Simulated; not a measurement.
Theory: DFT PBE, scalar-relativistic, plane waves, PAW. Cutoff 420 eV, Γ-centred meshes of about 0.25 Å⁻¹ or finer for metals and 0.3 Å⁻¹ for insulators (2π included), Gaussian smearing. No spin polarisation.

Relaxed structures of LuF, with energies over the first row. Coordination counts F atoms around Lu (those within 1.25 times the shortest such distance or 1.15 times the sum of covalent radii, 1.27 where that leaves under three; a plus sign parts nearer from farther groups; a slash parts the counts of unlike sites).

```csv
#,form,sites,V (Å³/atom),coordination,ΔE (meV/atom)
1,R-3m,Lu 6c; F 6c,18.4,Lu 4,0
2,P6/mmm,Lu 1b; F 1a,23.8,Lu 2,32
3,R-3m,Lu 6c; F 6c,22.0,Lu 3,33
```

A further structure, relaxed alike:

```xyz
8
Lattice="3.6657 0.0000 0.0000 0.0000 5.1054 0.0000 0.0000 0.0000 7.8676" Properties=species:S:1:pos:R:3 pbc="T T T"
Lu    0.0000    0.0000    6.5359
Lu    1.8329    2.5527    1.3317
Lu    0.0000    0.0000    3.1396
Lu    1.8329    2.5527    4.7280
F     0.0000    1.2720    0.9301
F     0.0000    3.8334    0.9301
F     1.8329    3.8246    6.9375
F     1.8329    1.2807    6.9375
```

Task: Where does it fall in the ranking, and at what energy?

Result: It is the lowest, 90 meV/atom below row 1, with space group Pmmn (No. 59) and 18.4 Å³/atom. Counting F atoms around Lu, this cell has Lu 2/4+2 and row 1 has Lu 4. Around Lu on its first site lie 4 F at 2.27 Å and 2 F at 2.59 Å; Lu on its second site has 2 F at 2.55 Å; F is surrounded by 2 Lu at 2.27 Å, 4 F at 2.54–2.61 Å and 2 Lu at 2.55–2.59 Å.

For metals, differences of a few meV/atom aren't resolved. A magnetic state wasn't ruled out in cells without spin, among them R-3m at 18.4 Å³/atom, R-3m at 22.0 Å³/atom. Cells relaxed within their symmetry can be saddle points. Some types were kept out of the candidates beforehand, so the set may lack a known form.

Wall time of the runs, where recorded: PBE cell relaxation (4 runs, 2 to 8 atoms), 69 s to 19 min each on one thread; PBE phonon run, 22 min on 3 threads. They ran on Intel Xeon at 2.5 GHz (Skylake/Cascade Lake). Launch command of the longest: `dft run input.yaml --threads 3 --pin off --max-ram 7680MiB --backend cpu --events-out ev --progress --plain --runs-dir out`. Each time covers all that its run computed. The hosts were shared, and the program was a development build.
